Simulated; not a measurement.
Method: DFT PBE, scalar-relativistic, plane waves, PAW. Settings: cutoff 420 eV, Γ-centred meshes spaced at most about 0.3 Å⁻¹, and about 0.25 Å⁻¹ or finer for metals (2π included), Gaussian smearing. No spin polarisation.

All energies are static (0 K, no zero-point motion).

Problem. Which of these relaxed structures of SiTe₇ is the lowest in energy?
A.

```
Si Te
1.0
     8.04004    0.00000    0.00000
     0.00000    8.04004    0.00000
     0.00000    0.00000    4.75933
Si Te
1 7
Direct
  0.00000 0.00000 0.44476
  0.24011 0.24011 0.44865
  0.75989 0.75989 0.44865
  0.75989 0.24011 0.44865
  0.24011 0.75989 0.44865
  0.50000 0.50000 0.66353
  0.50000 0.00000 0.64371
  0.00000 0.50000 0.64371
```

B.

```
Si Te
1.0
     4.12989    0.00000    0.00000
    -2.06494    3.57659    0.00000
     0.00000    0.00000   16.17655
Si Te
1 7
Direct
  0.00000 0.00000 0.00000
  0.66667 0.33333 0.90415
  0.33333 0.66667 0.09585
  0.66667 0.33333 0.24371
  0.33333 0.66667 0.36920
  0.33333 0.66667 0.75629
  0.66667 0.33333 0.63080
  0.00000 0.00000 0.50000
```

Solution. B. The other, A, lies 113 meV/atom higher. Forms: B P-3m1; A P4mm. Counting Te atoms around Si (those within 1.25 times the shortest such distance or 1.15 times the sum of covalent radii, 1.27 where that leaves under three): B has Si 6; A has Si 4. A holds Te–Te nets (shortest 2.99 Å); in B the shortest Te–Te distance is 3.13 Å, near bonding range too. Both come from invented guesses. The lowest form computed isn't among them: it has space group R3m (No. 160), 32.2 Å³/atom and lies 4 meV/atom below the best shown. Even the lowest of the cells shown lies +0.12 eV/atom against the elements.

Weakly bound directions are ill-defined at this level, which has no dispersion term (P4mm), and this can change margins and order among such cells. Spin–orbit coupling, which can matter for Te, is left out. Cells relaxed within their symmetry can be saddle points. Some structure types and database cells were kept out of the candidates from the start, so a known form may be missing.
